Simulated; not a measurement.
Li interstitial in LuSi2Ni2, calculated

Level of theory: PBEsol, no spin polarisation, scalar-relativistic; plane waves to 420 eV (PAW set soft_2), k-mesh 4×4×2 shifted by half a step.

The relaxed host crystal (no gap at this level of theory):

```xyz
5
Lattice="-1.9312 1.9312 4.7171 1.9312 -1.9312 4.7171 1.9312 1.9312 -4.7171" Properties=species:S:1:pos:R:3 pbc="T T T"
Lu    0.0000    0.0000    0.0000
Ni    0.0000    1.9312    2.3586
Ni    1.9312    0.0000    2.3586
Si    0.0000    0.0000    3.5406
Si    0.0000    0.0000    5.8936
```

Supercell of 20 atoms, rows of the matrix [[-1,1,0],[1,1,2],[1,1,0]] times the cell vectors; Li interstitial at (0.083, 0.500, 0.583) in fractions of the cell above. Atoms are relaxed at the host's cell, from a start shaken by 0.05 Å near the defect.

Distances from the added Li (Å), by shell of the perfect crystal:

```csv
shell,perfect crystal,"relaxed, charge 0"
2 Lu,1.96,2.24
2 Si,1.99,2.30
2 Ni,2.38,2.35
2 Si,2.54,2.30
```

```
charge  gap of the cell on the mesh (eV)
     0                              0.00
```

Formation energy of the neutral defect: 2.68 eV, taking atoms from and to the elements' standard states (no corrections for gases), so it belongs to those chemical potentials alone.

Caveats: a metal with Cr, Mn, Fe, Co or Ni was run without spin, and may be magnetic; small supercell, so energies and levels can be off by tenths of an eV; one random start near the defect, so other minima are possible.

Wall-clock times, where recorded: PBEsol single point (20 atoms), 1.9 s; PBEsol cell relaxation (5 atoms), 17 s; PBEsol relaxation (21 atoms), 63 s. They ran on 8 threads of Intel Xeon 6975P-C (Granite Rapids). Launch command: `dft run input.yaml --threads 8 --pin off --max-ram 14336MiB --backend cpu --events-out ev --progress --plain --runs-dir out`. This isn't a like-for-like benchmark. The machines were shared, so the times are rough. The program was a development build.
